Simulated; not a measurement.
## Is this Al₂Ga₃As₅ stable against decomposition?

Method: DFT PBE, scalar-relativistic, plane waves, PAW. All cells share a 420 eV cutoff and Γ-centred k meshes spaced at most about 0.3 Å⁻¹ (2π included). No spin polarisation.

Formation energies are uncorrected and refer to the elements' standard structures at the same level.

All energies are static (0 K, no zero-point motion). The reference form of As is held partly by dispersion forces, which this level lacks.

The competitors are the elements and 7 reference phases of this chemical system (from databases or known types: Al3Ga, Al3GaAs4, AlAs, AlGa3, AlGaAs2, Ga3As, GaAs), relaxed at the same level; other known phases may be missing.

The candidate was reached from: Al and Ga ordered on zinc blende sites.

```
Al Ga As
1.0
    -2.02879    2.02879   14.34902
     2.02879   -2.02879   14.34902
     2.02879    2.02879  -14.34902
Al Ga As
2 3 5
Direct
  0.70015 0.70015 0.00000
  0.29985 0.29985 0.00000
  0.89981 0.89981 0.00000
  0.50000 0.50000 0.00000
  0.10019 0.10019 0.00000
  0.34952 0.84952 0.50000
  0.94991 0.44991 0.50000
  0.55009 0.05009 0.50000
  0.15048 0.65048 0.50000
  0.75000 0.25000 0.50000
```

The lowest competing mixture at this composition:

```json
{"phase": "AlAs", "space group": "F-43m (No. 216)", "source": "COD", "share of atoms": "0.4000", "ΔE_f (eV/atom)": "-0.487"}
{"phase": "GaAs", "space group": "F-43m (No. 216)", "source": "COD", "share of atoms": "0.6000", "ΔE_f (eV/atom)": "-0.352"}
```

Problem. What are the hull's energy here, the candidate's formation energy and its margin?

Solution. The hull lies at -0.406 eV/atom, the weighted sum of the last column. The candidate has -0.405 eV/atom, which is level with it within the noise. The candidate matches no cell in the subsets of the Crystallography Open Database and the Materials Project at hand.
